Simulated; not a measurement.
Calculated with an electronic-structure code: Ba2PdO3, relaxation

Run with:

```bash
dft run input.yaml --threads 2 --pin off --max-ram 4096MiB --backend cpu --events-out ev --progress --plain --runs-dir out
```

Input:

```yaml
crystal:
  lattice:
    - [7.175072, 0.0, 0.0]
    - [-1.134897, -3.864926, 0.0]
    - [0.0, 0.0, 16.18005]
  atoms:
    - { symbol: Ba, position: [0.744028, 0.293977, 0.07372] }
    - { symbol: Ba, position: [0.302827, 0.632156, 0.015845] }
    - { symbol: Pd, position: [0.116751, 0.144909, 0.177329], spin: 1.0 }
    - { symbol: O, position: [0.096993, 0.538413, 0.161678] }
    - { symbol: O, position: [0.363495, 0.165403, 0.143975] }
    - { symbol: O, position: [0.788598, 0.899916, 0.206309] }
kpoints:
  mp_grid: { grid: [3, 5, 1], shift: [0.0, 0.0, 0.0] }
magnetization:
  spin_polarized: true
scf:
  occupations: { method: fermi_dirac, width: 0.012 }
  lower_state_search: "off"
hamiltonian:
  pseudopotentials: { kind: paw }
  xc: r2scan
basis:
  ecutwfc: 500
  fft_grid_basis: typed
relax:
  max_steps: 40
output:
  forces: true
  stress: true
  eigenvalues: true
  bader: false
  populations: true
  elf: true
  write_potential: true
  volumetric_format: npy
  dos:
    e_range: [-12, 8]
    de: 0.05
    projected: { site_lists: { Ba: [Ba], O: [O], Pd: [Pd] } }
    method: { smearing: { sigma: 0.1, scheme: gaussian } }
  write_density: true
checkpoint:
  read: saved_state
```

Origin of the cell: a slab in vacuum, so it need not be a known compound.

The saved state is a converged single point of the same cell. Its moments changed on the way.

Steps:

| step | ΔF (meV/atom) | max force component (eV/Å) | SCF iterations | step was |
| --- | --- | --- | --- | --- |
| 1 | 0.0 | 9.493 | 21 | accepted |
| 2 | -445.9 | 5.778 | 39 | accepted |
| 3 | -823.1 | 3.400 | 15 | accepted |
| 4 | -1028.6 | 0.987 | 14 | accepted |
| 5 | -1082.4 | 0.577 | 18 | accepted |
| 6 | -1120.5 | 0.506 | 9 | accepted |
| 7 | -1163.1 | 0.657 | 8 | accepted |
| 8 | -1205.1 | 0.622 | 10 | accepted |
| 9 | -1244.4 | 0.531 | 15 | accepted |
| 10 | -1272.5 | 0.299 | 10 | accepted |
| 11 | -1276.5 | 0.368 | 10 | accepted |
| 12 | -1279.6 | 0.139 | 8 | accepted |
| 13 | -1279.8 | 0.115 | 11 | accepted |
| 14 | -1280.3 | 0.032 | 10 | accepted |
| 15 | -1280.3 | 0.024 | 12 | accepted |
| 16 | -1280.3 | 0.006 | 11 | accepted |

Step 1, with forces in eV/Å:

```xyz
6
Lattice="7.175 0.000 0.000 -1.135 -3.865 0.000 0.000 0.000 16.180" Properties=species:S:1:pos:R:3:forces:R:3 pbc="T T T" step=1
Ba    5.005   -1.136    1.193    0.386   -0.271    4.117
Ba    1.455   -2.443    0.256   -0.813    0.172    2.255
Pd    0.673   -0.560    2.869   -0.594    9.493    1.977
O     0.085   -2.081    2.616   -3.267   -7.825   -2.547
O     2.420   -0.639    2.330    2.625   -0.618   -3.041
O     4.637   -3.478    3.338    1.662   -0.951   -2.762
```

Step 2, with forces in eV/Å:

```xyz
6
Lattice="7.175 0.000 0.000 -1.135 -3.865 0.000 0.000 0.000 16.180" Properties=species:S:1:pos:R:3:forces:R:3 pbc="T T T" step=2
Ba    5.019   -1.154    1.386   -0.025   -0.333    3.460
Ba    1.417   -2.436    0.357   -0.494    0.008    2.183
Pd    0.657   -0.486    2.858   -1.218    5.778    0.891
O     0.050   -2.105    2.560   -1.494   -3.971   -1.793
O     2.436   -0.651    2.224    1.551   -0.639   -2.547
O     4.696   -3.507    3.216    1.679   -0.842   -2.195
```

Step 3, with forces in eV/Å:

```xyz
6
Lattice="7.175 0.000 0.000 -1.135 -3.865 0.000 0.000 0.000 16.180" Properties=species:S:1:pos:R:3:forces:R:3 pbc="T T T" step=3
Ba    4.999   -1.180    1.579   -0.380   -0.677    2.218
Ba    1.405   -2.446    0.492   -0.280   -0.043    2.165
Pd    0.611   -0.370    2.833   -0.144    3.400   -0.427
O     0.041   -2.123    2.491   -0.589   -1.889   -1.057
O     2.443   -0.677    2.102    0.815   -0.637   -1.942
O     4.776   -3.542    3.106    0.578   -0.154   -0.957
```

Step 4, with forces in eV/Å:

```xyz
6
Lattice="7.175 0.000 0.000 -1.135 -3.865 0.000 0.000 0.000 16.180" Properties=species:S:1:pos:R:3:forces:R:3 pbc="T T T" step=4
Ba    4.949   -1.256    1.747   -0.503   -0.822    0.987
Ba    1.404   -2.464    0.686    0.309   -0.295   -0.162
Pd    0.599   -0.221    2.731    0.659    0.658   -0.638
O     0.043   -2.120    2.436   -0.487   -0.336    0.249
O     2.478   -0.731    1.946    0.191    0.038   -0.402
O     4.802   -3.546    3.056   -0.169    0.758   -0.033
```

Step 5, with forces in eV/Å:

```xyz
6
Lattice="7.175 0.000 0.000 -1.135 -3.865 0.000 0.000 0.000 16.180" Properties=species:S:1:pos:R:3:forces:R:3 pbc="T T T" step=5
Ba    4.888   -1.334    1.915   -0.204   -0.462    0.577
Ba    1.431   -2.487    0.658    0.094   -0.155   -0.181
Pd    0.617   -0.178    2.655    0.017    0.076   -0.274
O     0.046   -2.112    2.413    0.042    0.012   -0.051
O     2.489   -0.731    1.887   -0.253    0.188   -0.256
O     4.804   -3.495    3.074    0.304    0.341    0.186
```

Step 6, with forces in eV/Å:

```xyz
6
Lattice="7.175 0.000 0.000 -1.135 -3.865 0.000 0.000 0.000 16.180" Properties=species:S:1:pos:R:3:forces:R:3 pbc="T T T" step=6
Ba    4.846   -1.386    2.100   -0.203    0.148    0.506
Ba    1.437   -2.499    0.575   -0.042   -0.031   -0.200
Pd    0.623   -0.163    2.593   -0.214   -0.052   -0.025
O     0.074   -2.114    2.365    0.109    0.141   -0.233
O     2.450   -0.708    1.795    0.010    0.030   -0.336
O     4.845   -3.468    3.175    0.340   -0.235    0.287
```

Step 7, with forces in eV/Å:

```xyz
6
Lattice="7.175 0.000 0.000 -1.135 -3.865 0.000 0.000 0.000 16.180" Properties=species:S:1:pos:R:3:forces:R:3 pbc="T T T" step=7
Ba    4.796   -1.384    2.290   -0.025    0.217    0.656
Ba    1.416   -2.499    0.469   -0.147    0.052   -0.151
Pd    0.638   -0.166    2.553   -0.334    0.095    0.109
O     0.082   -2.108    2.294   -0.063    0.083   -0.305
O     2.430   -0.697    1.684    0.200   -0.086   -0.448
O     4.914   -3.484    3.311    0.368   -0.361    0.134
```

Step 8, with forces in eV/Å:

```xyz
6
Lattice="7.175 0.000 0.000 -1.135 -3.865 0.000 0.000 0.000 16.180" Properties=species:S:1:pos:R:3:forces:R:3 pbc="T T T" step=8
Ba    4.758   -1.378    2.483   -0.007    0.254    0.622
Ba    1.380   -2.491    0.374   -0.138    0.077   -0.110
Pd    0.651   -0.169    2.516   -0.288    0.109    0.189
O     0.069   -2.100    2.221   -0.258    0.104   -0.236
O     2.427   -0.693    1.579    0.297   -0.140   -0.455
O     4.990   -3.507    3.430    0.394   -0.404   -0.011
```

Step 9, with forces in eV/Å:

```xyz
6
Lattice="7.175 0.000 0.000 -1.135 -3.865 0.000 0.000 0.000 16.180" Properties=species:S:1:pos:R:3:forces:R:3 pbc="T T T" step=9
Ba    4.723   -1.354    2.669   -0.009    0.056    0.531
Ba    1.329   -2.473    0.303   -0.106    0.053   -0.014
Pd    0.679   -0.180    2.495   -0.144    0.097    0.014
O     0.011   -2.082    2.153   -0.267    0.069   -0.123
O     2.457   -0.701    1.475    0.232   -0.099   -0.366
O     5.076   -3.547    3.508    0.294   -0.175   -0.042
```

Step 10, with forces in eV/Å:

```xyz
6
Lattice="7.175 0.000 0.000 -1.135 -3.865 0.000 0.000 0.000 16.180" Properties=species:S:1:pos:R:3:forces:R:3 pbc="T T T" step=10
Ba    4.690   -1.341    2.865   -0.012   -0.018    0.299
Ba    1.277   -2.452    0.260    0.023   -0.003   -0.154
Pd    0.703   -0.190    2.447    0.008    0.057    0.053
O    -0.070   -2.062    2.095   -0.255    0.074    0.049
O     2.505   -0.712    1.373    0.111   -0.055   -0.117
O     5.169   -3.581    3.563    0.125   -0.055   -0.131
```

Step 11, with forces in eV/Å:

```xyz
6
Lattice="7.175 0.000 0.000 -1.135 -3.865 0.000 0.000 0.000 16.180" Properties=species:S:1:pos:R:3:forces:R:3 pbc="T T T" step=11
Ba    4.588   -1.317    3.035    0.368   -0.108    0.070
Ba    1.301   -2.458    0.242   -0.120    0.036    0.126
Pd    0.737   -0.196    2.396   -0.096    0.064    0.231
O    -0.093   -2.049    2.087   -0.158    0.024   -0.196
O     2.547   -0.724    1.360    0.167   -0.057   -0.163
O     5.195   -3.594    3.482   -0.160    0.039   -0.069
```

Step 12, with forces in eV/Å:

```xyz
6
Lattice="7.175 0.000 0.000 -1.135 -3.865 0.000 0.000 0.000 16.180" Properties=species:S:1:pos:R:3:forces:R:3 pbc="T T T" step=12
Ba    4.657   -1.344    3.044   -0.108    0.049   -0.087
Ba    1.259   -2.446    0.235    0.107   -0.020    0.010
Pd    0.737   -0.187    2.414   -0.015   -0.063   -0.096
O    -0.147   -2.027    2.052   -0.010    0.000    0.139
O     2.560   -0.729    1.323   -0.071    0.033    0.013
O     5.211   -3.605    3.534    0.099    0.001    0.022
```

Step 13, with forces in eV/Å:

```xyz
6
Lattice="7.175 0.000 0.000 -1.135 -3.865 0.000 0.000 0.000 16.180" Properties=species:S:1:pos:R:3:forces:R:3 pbc="T T T" step=13
Ba    4.665   -1.340    3.021   -0.031    0.012    0.018
Ba    1.287   -2.455    0.243   -0.071    0.025    0.046
Pd    0.727   -0.191    2.400   -0.102    0.037    0.054
O    -0.163   -2.028    2.053    0.109   -0.038   -0.055
O     2.537   -0.722    1.339    0.115   -0.038   -0.044
O     5.222   -3.602    3.545   -0.020    0.002   -0.020
```

Step 14, with forces in eV/Å:

```xyz
6
Lattice="7.175 0.000 0.000 -1.135 -3.865 0.000 0.000 0.000 16.180" Properties=species:S:1:pos:R:3:forces:R:3 pbc="T T T" step=14
Ba    4.652   -1.334    3.024   -0.012   -0.002   -0.004
Ba    1.274   -2.450    0.246    0.012   -0.004   -0.028
Pd    0.730   -0.194    2.407   -0.023    0.032    0.030
O    -0.148   -2.035    2.063    0.001   -0.002    0.014
O     2.554   -0.727    1.332    0.000   -0.007    0.002
O     5.212   -3.598    3.530    0.021   -0.017   -0.015
```

Step 15, with forces in eV/Å:

```xyz
6
Lattice="7.175 0.000 0.000 -1.135 -3.865 0.000 0.000 0.000 16.180" Properties=species:S:1:pos:R:3:forces:R:3 pbc="T T T" step=15
Ba    4.648   -1.338    3.022    0.007    0.004   -0.002
Ba    1.274   -2.450    0.243   -0.001    0.004    0.017
Pd    0.732   -0.189    2.411   -0.010   -0.024   -0.015
O    -0.141   -2.032    2.065   -0.009    0.000    0.006
O     2.553   -0.727    1.331    0.006    0.004   -0.007
O     5.209   -3.601    3.529    0.006    0.012    0.000
```

Step 16, with forces in eV/Å:

```xyz
6
Lattice="7.175 0.000 0.000 -1.135 -3.865 0.000 0.000 0.000 16.180" Properties=species:S:1:pos:R:3:forces:R:3 pbc="T T T" step=16
Ba    4.650   -1.336    3.022   -0.001    0.001   -0.001
Ba    1.274   -2.450    0.245    0.001    0.000   -0.002
Pd    0.730   -0.192    2.409    0.006   -0.002   -0.001
O    -0.144   -2.034    2.066   -0.003    0.001    0.001
O     2.554   -0.727    1.331    0.002   -0.001    0.000
O     5.211   -3.599    3.529   -0.004    0.001    0.004
```

| Item | Value |
| --- | --- |
| Free energy lowered by | 1280.3 meV/atom |
| Final pressure | 0.14 GPa |
| Relaxation steps listed | 16 |

Caveats: a starting moment was lost; no dipole correction across the slab; stress and pressure are means over slab and vacuum; the SCF threshold is looser than advised for a stress; the exchange-correlation potential is rough where the density is thin; the given cell is far from equilibrium, with atoms too close or a volume far off; the program can leave such a cell on a higher state.

The run took 36 min on 2 threads of Arm Neoverse V1, with other jobs on the host, peak memory 1.6 GiB, from a saved density.
